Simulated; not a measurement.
# Notes on YbH2

```
Yb H
1.0
     5.81717    0.00000    0.00000
     0.00000    3.53935    0.00000
     0.00000    0.00000    6.70947
Yb H
4 8
Direct
  0.26000 0.25000 0.38730
  0.24000 0.75000 0.88730
  0.76000 0.25000 0.11270
  0.74000 0.75000 0.61270
  0.02840 0.25000 0.67850
  0.47160 0.75000 0.17850
  0.52840 0.25000 0.82150
  0.97160 0.75000 0.32150
  0.14440 0.25000 0.07210
  0.35560 0.75000 0.57210
  0.64440 0.25000 0.42790
  0.85560 0.75000 0.92790
```

The numbers come from plane-wave PAW DFT: r2SCAN, no spin polarisation, 500 eV, 3×5×3 Γ-centred k points, fermi-dirac occupations (width 0.1 eV). Nothing was relaxed.

**Electronic structure.** The gap is 0.46 eV, indirect (the least direct gap found is 0.50 eV). A semilocal functional usually gives too small a gap.
**Band edges.** Within 0.7 eV of the edges, the states project mainly on Yb f (99 %) below the gap and on Yb d (78 %) above it.
**Contacts.** Yb–H at 2.22 Å: least valence density 0.24 e/Å³ and ELF 0.15 there. H–H at 2.63 Å: least valence density 0.09 e/Å³ and ELF 0.13 there, a closed-shell (ionic or weak) contact. These are pseudo-fields; inside the PAW spheres they differ from the all-electron ones.
**Stress.** The pressure is -2.7 GPa (compression positive), so with the atoms held at these fractions the cell would first shrink.
**Forces.** The largest is on Yb1 (and as large on other atoms): 0.08 eV/Å, components (-0.06, 0.00, 0.06). It makes 117° with the line to a nearest neighbour, H9 at 2.22 Å.

Origin: a known structure type with other elements, at an estimated volume, so it need not be a known compound. Caveats: no spin polarisation, so a magnetic state may lie lower; f levels without a U or exact exchange are poorly placed.

The run behind this (12 atoms in its input) needed 1.8 min on one thread (processor not recorded). The program was a development build.
